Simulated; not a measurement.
**ScTe (NiAs-type structure)**

Computed with an electronic-structure code (plane waves, PAW, 420 eV cutoff): PBE, scalar-relativistic, no spin polarisation, Γ-centred 7×7×2 mesh, 0.05 eV Gaussian smearing; PAW files: the program's generated set soft_2.

```cif
data_structure
_symmetry_space_group_name_H-M 'P 1'
_symmetry_Int_Tables_number 1
_cell_length_a 4.1565
_cell_length_b 4.1565
_cell_length_c 13.7928
_cell_angle_alpha 90.000
_cell_angle_beta 90.000
_cell_angle_gamma 120.000
_cell_volume 206.37
loop_
_atom_site_label
_atom_site_type_symbol
_atom_site_fract_x
_atom_site_fract_y
_atom_site_fract_z
_atom_site_occupancy
Sc1 Sc 0.00000 0.00000 0.00000 1
Sc2 Sc 0.00000 0.00000 0.25000 1
Te1 Te 0.33333 0.66667 0.12500 1
Te2 Te 0.66667 0.33333 0.37500 1
Sc3 Sc 0.00000 0.00000 0.50000 1
Sc4 Sc 0.00000 0.00000 0.75000 1
Te3 Te 0.33333 0.66667 0.62500 1
Te4 Te 0.66667 0.33333 0.87500 1
```

The compound is reported in the structure type of the start.

The cell above (space group P6_3/mmc at a tolerance of 0.05 Å) comes from a relaxation within its symmetry on a finer mesh. All atoms were then moved at random (spread 0.05 Å) and the cell was relaxed without symmetry.

A non-hydrostatic stress of up to 0.5 GPa remains in this cell.

What does it relax into?

It returns: the energy ends 0.7 meV/atom under the undisturbed cell and space group P6_3/mmc is found again (tolerance 0.05 Å). The test covers only distortions that fit this cell.

step (a selection, trial steps included), E − E(end) (meV/atom) and a bar:
```
        1       33.2 ##############################
        2        6.1 ######
        3        0.0 
        4        0.0
```

For elements this heavy, spin–orbit coupling would shift levels and gaps; it isn't included here. The k-mesh is coarse, so small energy differences aren't converged.

Wall time of the runs with 8 atoms in the input, where recorded: PBE single point, 7.4 s; PBE cell relaxation, 3 min. They ran on 2 threads of Intel Xeon Platinum 8259CL (Skylake/Cascade Lake). Launch command: `dft run input.yaml --threads 2 --pin off --max-ram 2662MiB --backend cpu --events-out ev --progress --plain --runs-dir out`. The times give a sense of scale, and aren't a controlled comparison. The hosts were shared, so the times are rough. The program was a development build.
